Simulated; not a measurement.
## GdCo5: what a change of hamiltonian.xc, hamiltonian.pseudopotentials, basis.ecutwfc does

All numbers are calculated (PBEsol, collinear spin, no spin-orbit coupling; PAW set soft_2, 420 eV, k-mesh 4×4×4 shifted by half a step), not measured. These are the settings of the reference run.

Cell:

```
cell
1.0
    -4.8433    0.0000    3.9044
     2.4216   -4.1944    3.9044
     2.4216    4.1944    3.9044
Gd Co
3 15
Direct
  0.0000 0.0000 0.0000
  0.3333 0.3333 0.3333
  0.6667 0.6667 0.6667
  0.0000 0.6667 0.3333
  0.3333 0.0000 0.6667
  0.6667 0.3333 0.0000
  0.6667 0.0000 0.3333
  0.0000 0.3333 0.6667
  0.3333 0.6667 0.0000
  0.1667 0.6667 0.6667
  0.5000 0.0000 0.0000
  0.8333 0.3333 0.3333
  0.0000 0.0000 0.5000
  0.3333 0.3333 0.8333
  0.6667 0.6667 0.1667
  0.6667 0.1667 0.6667
  0.0000 0.5000 0.0000
  0.3333 0.8333 0.3333
```

The reference run of this cell is solved again as a single point with these keys changed:

| key | reference run | changed run |
| --- | --- | --- |
| hamiltonian.xc | pbesol | revpbe |
| hamiltonian.pseudopotentials | not typed | {kind: paw, source: dft} |
| basis.ecutwfc | 420 | not typed |

How does the changed run end?



| quantity | reference run | changed run |
| --- | --- | --- |
| pressure (GPa) | 0.0 | 11.8 |
| largest force (eV/Å) | 0.00 | 0.00 |
| gap on the mesh (eV) | 0.00 | 0.00 |
| moment of the cell (μB) | 0.40 | 0.16 |

The Hamiltonian isn't the same, so energies aren't compared. It took 22 iterations.

Caveats: the reference run: Gd without a U keeps its half-filled shell, but its 4f levels lie too near the Fermi level; the reference run: open f or d shells may hold a state above the lowest; a single point, atoms not relaxed again.

Cost: 4 timed runs behind this (inputs of 6 to 18 atoms) took 7.8 to 20 s of wall time each, on 8 threads of AMD EPYC 9R45 (Zen 5). Of these: PBEsol single point (18 atoms), 7.8 s; PBEsol cell relaxation (2 runs, 6 atoms), 9.1 to 11 s each. Launch command: `dft run input.yaml --threads 8 --pin off --max-ram 14336MiB --backend cpu --events-out ev --progress --plain --runs-dir out`. The times give a sense of scale, and aren't a controlled comparison. The hosts were shared, and the program was a development build.
